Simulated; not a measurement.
# How far do frozen cores hold at 0.4 of the volume?

The program under PBE, scalar-relativistic: all-electron LAPW against the default frozen-core PAW files and norm-conserving files, on the same cells and meshes. Each crystal is compressed to 0.4 of its own relaxed volume, with k spacings near 0.17 Å⁻¹ and smearing of 0.05 to 0.1 eV; spin polarisation is left out. The structure types needn't be the stable ones.

Q: For which of Pb (hcp), LuP (rocksalt), CsBr (CsCl), Cd (beta tin), Be (simple hexagonal), V (hcp) does the PAW pressure depart most from LAPW, and by how much?

A: V (hcp), by -1.11 %. All values:

| crystal | V (Å³/atom) | P LAPW (GPa) | PAW − LAPW (%) | energy rise, PAW − LAPW (meV/atom) | norm-conserving − LAPW (%) |
| --- | --- | --- | --- | --- | --- |
| Pb (hcp) | 12.73 | 348.9 | 0.16 | 7 | 0.55 |
| LuP (rocksalt) | 8.43 | 428.2 | 0.19 | 12 | -1.26 |
| CsBr (CsCl) | 16.90 | 107.9 | 0.17 | 4 | -0.05 |
| Cd (beta tin) | 10.34 | 367.6 | -0.05 | -2 | 0.12 |
| Be (simple hexagonal) | 3.92 | 303.3 | 0.17 | 6 | 1.20 |
| V (hcp) | 5.55 | 756.7 | -1.11 | -38 | -1.83 |

Cost: 110 timed runs behind this took 1.4 to 88 s of wall time each (median 7.1 s), on one thread of various AMD EPYC, Arm Neoverse and Intel Xeon processors. The hosts were shared, so the times are rough. The program was a development build.
